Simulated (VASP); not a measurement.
The system is MnGa15As16.

```
Mn Ga As
1.0
     5.61126   -5.61126   -5.61126
    -5.61126   -5.61126    5.61126
    -5.61126    5.61126   -5.61126
Mn Ga As
1 15 16
Direct
  0.75000 0.00000 0.25000
  0.75000 0.25000 0.00000
  0.75000 0.50000 0.75000
  0.50000 0.00000 0.50000
  0.75000 0.75000 0.50000
  0.50000 0.25000 0.25000
  0.50000 0.50000 0.00000
  0.25000 0.00000 0.75000
  0.50000 0.75000 0.75000
  0.25000 0.25000 0.50000
  0.25000 0.50000 0.25000
  0.00000 0.00000 0.00000
  0.25000 0.75000 0.00000
  0.00000 0.25000 0.75000
  0.00000 0.50000 0.50000
  0.00000 0.75000 0.25000
  0.50000 0.75000 0.00000
  0.50000 0.00000 0.75000
  0.50000 0.25000 0.50000
  0.25000 0.75000 0.25000
  0.50000 0.50000 0.25000
  0.25000 0.00000 0.00000
  0.25000 0.25000 0.75000
  0.00000 0.75000 0.50000
  0.25000 0.50000 0.50000
  0.00000 0.00000 0.25000
  0.00000 0.25000 0.00000
  0.75000 0.75000 0.75000
  0.00000 0.50000 0.75000
  0.75000 0.00000 0.50000
  0.75000 0.25000 0.25000
  0.75000 0.50000 0.00000
```

The cell was built by a generator and needn't be a form met in nature.

- Program: VASP 6.6.1
- Task: relaxation of cell and atoms
- Functional: PBE
- Potentials or basis: VASP PAW PBE potentials, release 64 (Mn_pv, Ga_d, As)
- Cutoff: 600 eV
- k mesh: 4 × 4 × 4
- Occupations: gaussian, width 0.03 eV
- Spin: collinear spin, ferromagnetic start

At the start: pressure 5.2 GPa; volume 22.08 Å³/atom.

Where does the relaxation end?

Over 13 steps the energy falls by 25.6 meV/atom and the volume is 23.74 Å³/atom (+7.5 %); space group I-43m (No. 217, to 0.05 Å); moment 4.00 μB per cell.

The path:
```tsv
step	energy change (eV)	largest force (eV/Å)	pressure (GPa)	volume (Å³)
1	0.0000	0.2613	5.17	706.71
2	-0.6975	0.0692	-1.62	782.09
3	-0.8115	0.1158	-0.02	760.01
4	-0.8112	0.1177	0.06	758.92
5	-0.8147	0.0825	0.10	758.83
6	-0.8184	0.0279	0.12	758.64
7	-0.8189	0.0127	-0.11	761.29
8	-0.8192	0.0188	-0.07	760.17
9	-0.8191	0.0200	0.06	759.96
10	-0.8192	0.0190	-0.03	760.13
11	-0.8196	0.0109	0.07	759.94
12	-0.8196	0.0101	0.02	759.89
13	-0.8197	0.0095	0.04	759.80
```

Final structure:
```yaml
crystal:
  lattice:
    - [5.74840, -5.74840, -5.74840]
    - [-5.74840, -5.74840, 5.74840]
    - [-5.74840, 5.74840, -5.74840]
  atoms:
    - { symbol: Mn, position: [0.75000, 0.00000, 0.25000] }
    - { symbol: Ga, position: [0.75000, 0.25054, 0.00118] }
    - { symbol: Ga, position: [0.75000, 0.50000, 0.75000] }
    - { symbol: Ga, position: [0.50118, 0.00000, 0.50054] }
    - { symbol: Ga, position: [0.75000, 0.75118, 0.50054] }
    - { symbol: Ga, position: [0.50118, 0.25054, 0.25000] }
    - { symbol: Ga, position: [0.49946, 0.50064, 0.99946] }
    - { symbol: Ga, position: [0.25000, 0.00000, 0.75000] }
    - { symbol: Ga, position: [0.49946, 0.74946, 0.75064] }
    - { symbol: Ga, position: [0.24936, 0.24882, 0.49882] }
    - { symbol: Ga, position: [0.25000, 0.50000, 0.25000] }
    - { symbol: Ga, position: [0.00054, 0.00000, 0.00118] }
    - { symbol: Ga, position: [0.25064, 0.74946, 0.99946] }
    - { symbol: Ga, position: [0.99882, 0.24882, 0.74936] }
    - { symbol: Ga, position: [0.99882, 0.49936, 0.49882] }
    - { symbol: Ga, position: [0.00054, 0.75118, 0.25000] }
    - { symbol: As, position: [0.50271, 0.75271, 0.00271] }
    - { symbol: As, position: [0.50024, 0.00000, 0.75073] }
    - { symbol: As, position: [0.50049, 0.24976, 0.49976] }
    - { symbol: As, position: [0.25073, 0.75024, 0.25000] }
    - { symbol: As, position: [0.50024, 0.50073, 0.25000] }
    - { symbol: As, position: [0.25073, 0.00000, 0.00024] }
    - { symbol: As, position: [0.24927, 0.24951, 0.74927] }
    - { symbol: As, position: [0.99976, 0.75049, 0.49976] }
    - { symbol: As, position: [0.24927, 0.49927, 0.49951] }
    - { symbol: As, position: [0.99729, 0.00000, 0.25000] }
    - { symbol: As, position: [0.99976, 0.24976, 0.00049] }
    - { symbol: As, position: [0.75000, 0.75024, 0.75073] }
    - { symbol: As, position: [0.99951, 0.49927, 0.74927] }
    - { symbol: As, position: [0.75000, 0.00000, 0.49729] }
    - { symbol: As, position: [0.75000, 0.24729, 0.25000] }
    - { symbol: As, position: [0.75000, 0.50073, 0.00024] }
```

Caveat: a cell with one magnetic atom can't hold antiferromagnetic order, which such compounds often take.

The PBE cell relaxation behind this (32 atoms in its input) needed 1.8 h on one NVIDIA H100 GPU, with one MPI rank of AMD EPYC 7R13 (Zen 3). Launch command: `mpirun -np 1 vasp_std > vasp.out`. The host and GPU were shared with other jobs.
